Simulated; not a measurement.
Relaxing Fe3C

Computed with DFT PBE, scalar-relativistic, plane waves, PAW.

Fe3C was placed on the Cu3Au (L1_2) structure type (Pm-3m, No. 221), with C in place of Au, Fe in place of Cu, at a guessed volume.

Input of the last, converged step (default PAW datasets):

```yaml
crystal:
  lattice:
    - [3.4261139699, 0.0, 0.0]
    - [0.0, 3.4261139699, 0.0]
    - [0.0, 0.0, 3.4261139699]
  atoms:
    - { symbol: Fe, position: [0.0, 0.5, 0.5], spin: 2.45 }
    - { symbol: Fe, position: [0.5, 0.0, 0.5], spin: 2.45 }
    - { symbol: Fe, position: [0.5, 0.5, 0.0], spin: 2.45 }
    - { symbol: C, position: [0.0, 0.0, 0.0], spin: -0.22 }
basis:
  ecutwfc: 420
kpoints:
  mp_grid: { grid: [14, 14, 14] }
hamiltonian:
  xc: pbe
scf:
  occupations: { method: gaussian, width: 0.1 }
output:
  forces: true
  stress: true
  eigenvalues: true
  populations: true
magnetization:
  spin_polarized: true
relax:
  adjacent_minimum: "off"
  f_tol: 0.01
  max_steps: 80
  cell: { stress_tol: 0.05 }
```

Launched as:

```bash
dft run input.yaml --threads 1 --pin off --max-ram 2560MiB --backend cpu --events-out ev --progress --plain --runs-dir out
```

It took 61 s on 1 thread of Intel(R) Xeon(R) 6975P-C (Granite Rapids), on a shared host, peak memory 0.6 GiB.

The program printed at the end:

```
SCF converged after 9 iterations
Magnetization: 6.0068 μB (29.0034 up, 22.9966 down)
Absolute magnetization: 6.4964 μB (∫|ρ↑−ρ↓|, with the PAW one-centre terms)
Spin contamination: 0.1105 ħ² per cell (⟨S²⟩ above its minimum at these occupations)
Per-site moments (μB) at R_I (Å): [(2.036308, 0.989167), (2.036308, 0.989167), (2.036308, 0.989167), (-0.202319, 0.989167)]
Free energy (F): -13689.316412 eV
Harris-Foulkes:  -13689.316412 eV  (|F-HF|=5.46e-12)
Internal energy: -13689.298689 eV  (E = F + TS)
E sigma→0 (E₀):  -13689.307551 eV
Entropy (-TS):   -0.017723 eV (-4.431 meV/atom)
Fermi energy:    19.077926 eV
--- Per-component energies (eV) ---
  E_band       = -597.576060
  E_kinetic    = 1138.957006
  E_local      = -6630.181482  (includes V_loc(G=0)·N_el)
  E_nonlocal   = 685.541187
  E_hartree    = 2813.849418
  E_xc         = -400.955355
  E_vxc        = -514.129880  (∫ρ·V_xc dr)
  E_paw        = -4199.391015  (= ΣΔE_a)
  E_vpaw       = -905.465332  (= ΣTr[D̂ρ^β])
  E_aug_tail   = 0.003389  (compensation charges beyond the density's cutoff)
  E_ewald      = -7097.121837
  E_smearing   = -0.017723  (= −TS)
  E_closure    = 0.000000  (closes the sum)
  Σ components = -13689.316412   (vs F -13689.316412, Δ=0.00e0)
--- Forces (eV/Å), atoms counted from 1 ---
  atom   1  Fe     0.00000000     0.00000000     0.00000000
  atom   2  Fe     0.00000000     0.00000000     0.00000000
  atom   3  Fe     0.00000000     0.00000000     0.00000000
  atom   4  C      0.00000000     0.00000000     0.00000000
  max |Σ_I F_I| component: 3.14e-29 eV/Å
--- Stress (GPa, compression-positive) ---
       -0.008809       0.000000       0.000000
        0.000000      -0.008809       0.000000
        0.000000       0.000000      -0.008809
  P = ⅓ Tr σ = -0.0088 GPa (-0.088 kbar)
  k-point 0 ↑: bands = ["-69.4992", "-69.3594", "-69.3594", "-35.7225", "-35.7225", "-35.7225", "-35.4576", "-35.4576", "-35.4576", "-35.2579", "-35.2579", "-35.2579", "5.6208", "11.9935", "14.3162", "14.3162", "14.3311", "14.3311", "14.3311", "16.6401", "16.6401", "16.6401", "16.9683", "16.9683", "16.9683", "17.8962", "17.8962", "18.8862", "19.2845", "19.2845", "19.2845", "20.0066", "27.3396", "27.3396", "27.3396", "28.5049"]
  k-point 1 ↑: bands = ["-69.4976", "-69.3609", "-69.3594", "-35.7191", "-35.7191", "-35.7173", "-35.4585", "-35.4585", "-35.4579", "-35.2640", "-35.2603", "-35.2603", "5.6735", "12.0311", "14.2061", "14.3226", "14.3226", "14.3501", "14.3663", "16.3876", "16.3876", "16.5203", "16.9448", "17.2767", "17.2767", "17.8692", "17.8967", "18.8505", "19.2460", "19.2460", "19.2846", "20.2057", "26.8221", "27.3607", "27.3607", "28.4860"]
  k-point 2 ↑: bands = ["-69.4930", "-69.3655", "-69.3593", "-35.7094", "-35.7094", "-35.7023", "-35.4616", "-35.4616", "-35.4589", "-35.2820", "-35.2671", "-35.2671", "5.8279", "12.1299", "13.8712", "14.2913", "14.2913", "14.4051", "14.5126", "16.1192", "16.1192", "16.3268", "16.8770", "17.6782", "17.6782", "17.7677", "17.8969", "18.7456", "19.1777", "19.1777", "19.2849", "20.6607", "26.0002", "27.3918", "27.3918", "28.4307"]
  k-point 119 ↓: bands = ["-67.0122", "-67.0122", "-67.0122", "-33.6166", "-33.3575", "-33.3575", "-33.3575", "-32.9610", "-32.9610", "-32.9219", "-32.9219", "-32.9219", "7.7419", "14.5559", "14.5559", "14.5559", "15.0303", "15.0303", "15.0303", "17.7458", "17.7458", "17.7458", "18.8042", "19.4318", "19.4318", "19.4318", "19.8942", "20.1224", "20.1224", "20.8424", "20.8424", "20.8424", "26.6991", "26.6991", "26.6991", "29.6826"]
--- Relaxed structure (4 steps of the walk, 4 accepted, 1 SCFs on fresh bases) ---
  F+E_penalty+E_count = -13689.31641240 eV   max|allowed force component| = 3.435e-29 eV/Å   (the final SCF, on the basis selected at the relaxed cell)
  cell:  # Å, volume = 39.0016 Å³
    - [3.391257, 0.000000, 0.000000]
    - [0.000000, 3.391257, 0.000000]
    - [0.000000, 0.000000, 3.391257]
  atoms:
    - { symbol: Fe, position: [0.000000, 0.5, 0.5] }
    - { symbol: Fe, position: [0.5, 0.000000, 0.5] }
    - { symbol: Fe, position: [0.5, 0.5, 0.000000] }
    - { symbol: C, position: [0.000000, 0.000000, 0.000000] }
--- Löwdin populations: 4 sites ---
  site symbol q [e]    m [muB]
     0     Fe     15.5429     2.0936
     1     Fe     15.5429     2.0936
     2     Fe     15.5429     2.0936
     3      C      4.9122    -0.2524
  spilling = 0.008831 (of n_electrons = 52.000000)
```

Total energies depend on the potentials used, so only differences within one code and one set of settings carry meaning.

The result has space group Pm-3m (No. 221). Around Fe lie 4 C at 2.40 Å and 8 Fe at 2.40 Å; around C lie 12 Fe at 2.40 Å.

Against the elements it lies at 0.77 eV/atom. Formation energies are uncorrected and refer to the elements' standard structures at the same level.

The k mesh leaves about 4 meV/atom of noise in metals.

A structure relaxed within its symmetry needn't be a true minimum.